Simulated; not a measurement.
Computed with DFT PBE, scalar-relativistic, plane waves, PAW. Settings: cutoff 420 eV, Γ-centred meshes spaced at most about 0.3 Å⁻¹, and about 0.25 Å⁻¹ or finer for metals (2π included), Gaussian smearing. No spin polarisation.

All energies are static (0 K, no zero-point motion).

Two relaxed structures of Al5As:

A.

```yaml
crystal:
  lattice:
    - [4.73593, 0.00000, 0.00000]
    - [0.00000, 1.44709, 7.50659]
    - [0.00000, -1.44709, 7.50659]
  atoms:
    - { symbol: Al, position: [0.00000, 0.00357, 0.00357] }
    - { symbol: Al, position: [0.00000, 0.66866, 0.66866] }
    - { symbol: Al, position: [0.00000, 0.33647, 0.33647] }
    - { symbol: Al, position: [0.50000, 0.55276, 0.55276] }
    - { symbol: Al, position: [0.50000, 0.88948, 0.88948] }
    - { symbol: As, position: [0.50000, 0.21574, 0.21574] }
```

B.

```yaml
crystal:
  lattice:
    - [2.89177, 0.00000, 0.00000]
    - [-1.44588, 2.50434, 0.00000]
    - [0.00000, 0.00000, 14.07995]
  atoms:
    - { symbol: Al, position: [0.33333, 0.66667, 0.17454] }
    - { symbol: Al, position: [0.66667, 0.33333, 0.33721] }
    - { symbol: Al, position: [0.66667, 0.33333, 0.82546] }
    - { symbol: Al, position: [0.33333, 0.66667, 0.66279] }
    - { symbol: Al, position: [0.00000, 0.00000, 0.50000] }
    - { symbol: As, position: [0.00000, 0.00000, 0.00000] }
```

Question: Which would you expect to be lower, and how large is the difference?

Answer: B is lower, by 8 meV/atom. A has Al and As ordered on hcp sites, space group Amm2 (No. 38), 17.1 Å³/atom and no gap on its mesh; B has Al and As ordered on fcc sites, space group P-3m1 (No. 164), 17.0 Å³/atom and no gap. Counting Al atoms around As (those within 1.25 times the shortest such distance or 1.15 times the sum of covalent radii, 1.27 where that leaves under three; the shortest distance is added where it exceeds 1.18 times the sum of covalent radii), A has As 10 from 2.8 Å and B has As 6 from 3.0 Å. Even the lower one lies +0.08 eV/atom against the reference forms of the elements (uncorrected), so neither is stable at this level. In A, around Al on its first site lie 12 Al at 2.87–2.92 Å; around Al on its second site lie 4 As at 2.86 Å and 8 Al at 2.87–2.94 Å; As has 10 Al at 2.84–2.98 Å and 2 As at 2.89 Å; 3 more sites not described. In B, Al on a site of symmetry 3m has 9 Al at 2.83–2.89 Å and 3 As at 2.97 Å; Al on a second site of symmetry 3m is surrounded by 12 Al at 2.83–2.89 Å; As has 6 As at 2.89 Å and 6 Al at 2.97 Å; 1 more site not described. Both come from invented guesses. The lowest form computed isn't among them: it has space group Pmm2 (No. 25), 19.3 Å³/atom and lies 100 meV/atom below the best shown.

The k mesh leaves some 4 meV/atom of noise in the energy of each metallic cell. Cells relaxed within their symmetry can be saddle points. Some candidate types were left out of the draw beforehand, so a known form may be missing.
